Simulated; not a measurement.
Input

```yaml
crystal:
  lattice:
    - [5.2522472899, 0.0, 0.0]
    - [-2.6261236449, 4.54857958, 0.0]
    - [0.0, 0.0, 8.6073026658]
  atoms:
    - { symbol: Cs, position: [0.3333333333, 0.6666666667, 0.25] }
    - { symbol: Cs, position: [0.6666666667, 0.3333333333, 0.75] }
hamiltonian:
  xc: pbe
  pseudopotentials:
    kind: paw
    paw:
      Cs: "pseudopotentials/Cs.paw"
basis:
  ecutwfc: 420
  fft_grid_basis: typed
kpoints:
  mp_grid: { grid: [8, 8, 4], shift: [0, 0, 0] }
magnetization:
  spin_polarized: false
scf:
  occupations: { method: fermi_dirac, width: 0.1 }
  lower_state_search: "off"
output:
  stress: true
```

Output

```
Engine: dft, x86_64-unknown-linux-gnu
Pseudopotentials: kind: paw
Pseudopotential: Cs, paw, valence charge 9, recommended cutoff 420 eV (normal) 
Functional definition: PBE
  parameter kappa = 0.804
  parameter beta = 0.06672455060314922
  exchange = pbe_x(kappa = kappa, mu = beta*pi^2/3)
  correlation = pbe_c(beta = beta)
Crystal: 2 atoms, lattice volume = 205.631 Å³
Basis set: ecut = 420 eV, 4007 PW (Γ)
Bands: 13, of which v1, the nominal top of the filled ones, is band 9 counted from 1 (8 counted from 0)
Symmetry: 24 space group operations
Space group: P63/mmc (ITA 194), of the structure as read, at distance tolerance 5.9e-5 Å
k-points: 30 of 256
Non-local potential: Cs, projectors of the file, l = 0: 3, l = 1: 2, l = 2: 2, l = 3: 2
PAW form: soft (Blöchl's): semilocal exchange-correlation on the pseudo side does not see the compensation charge
PAW one-centre angular grid: Cs, 194 points (default); XC on 64 Gauss nodes
Initial density: superposition of atomic densities (neutral atoms: chi_scale 0, normalization atom), corrected by the library's trained network
Initial wavefunctions: pseudopotential atomic-orbital guess
Functional: x = pbe(κ = 0.804, μ = 0.2195149727645171), c = pbe(β = 0.06672455060314922)
SCF iter   1: F=—  HF=-11341.543033 eV  |F-HF|=—  |Δ(HF+E_count)|=         —  Δρ=2.92e-4  dr2=3.88e-4  ethr=1.77e-3  ⟨swp⟩=6.6  Hψ=2573  notcnv=0
SCF iter   2: F=—  HF=-11341.543143 eV  |F-HF|=—  |Δ(HF+E_count)|=   1.09e-4  Δρ=1.78e-4  dr2=2.02e-4  ethr=2.16e-6  ⟨swp⟩=2.7  Hψ=947  notcnv=0
SCF iter   3: F=—  HF=-11341.543191 eV  |F-HF|=—  |Δ(HF+E_count)|=   4.80e-5  Δρ=7.66e-5  dr2=4.19e-5  ethr=1.12e-6  ⟨swp⟩=2.4  Hψ=592  notcnv=0
SCF iter   4: F=—  HF=-11341.543222 eV  |F-HF|=—  |Δ(HF+E_count)|=   3.09e-5  Δρ=2.55e-5  dr2=3.33e-6  ethr=2.33e-7  ⟨swp⟩=1.9  Hψ=526  notcnv=0
iter 5 did not close the SCF: its close was put off for the readings that it lacked (scf_convergence_deferred on its scf_iter line)
SCF iter   5: F=-11341.543225 eV  HF=-11341.543225 eV  |F-HF|=2.00e-7  |Δ(HF+E_count)|=   2.73e-6  Δρ=7.69e-6  dr2=6.93e-8  ethr=1.85e-8  ⟨swp⟩=2.8  Hψ=722  notcnv=0
SCF iter   6: F=-11341.543225 eV  HF=-11341.543225 eV  |F-HF|=6.05e-9  |Δ(HF+E_count)|=   2.16e-7  Δρ=1.08e-6  dr2=4.23e-9  ethr=3.85e-10  ⟨swp⟩=2.6  Hψ=1523  notcnv=0
SCF 1 converged in 6 iterations: F = -11341.543225 eV  dr2 = 4.23e-9
SCF converged after 6 iterations
Free energy (F): -11341.543225 eV
Harris-Foulkes:  -11341.543225 eV  (|F-HF|=6.05e-9)
Internal energy: -11341.459116 eV  (E = F + TS)
E sigma→0 (E₀):  -11341.501170 eV
Entropy (-TS):   -0.084109 eV (-42.054 meV/atom)
Fermi energy:    2.726169 eV
--- Per-component energies (eV) ---
  E_band       = -174.235604
  E_kinetic    = 282.061924
  E_local      = -745.068443  (includes V_loc(G=0)·N_el)
  E_nonlocal   = 60.547074
  E_hartree    = 259.726804
  E_xc         = -346.091531
  E_vxc        = -249.543319  (∫ρ·V_xc dr)
  E_paw        = -10133.561675  (= ΣΔE_a)
  E_vpaw       = -41.686945  (= ΣTr[D̂ρ^β])
  E_aug_tail   = -0.000003  (compensation charges beyond the density's cutoff)
  E_ewald      = -719.073266
  E_smearing   = -0.084109  (= −TS)
  E_closure    = 0.000000  (closes the sum)
  Σ components = -11341.543225   (vs F -11341.543225, Δ=0.00e0)
--- Stress (GPa, compression-positive) ---
        0.332604      -0.000000       0.000000
       -0.000000       0.332604       0.000000
        0.000000       0.000000       0.302862
  P = ⅓ Tr σ = 0.3227 GPa (3.227 kbar)
```

Time and hardware: the PBE equation of state behind this (2 atoms in its input) needed 6.4 s on one thread (processor not recorded). The program was a development build.
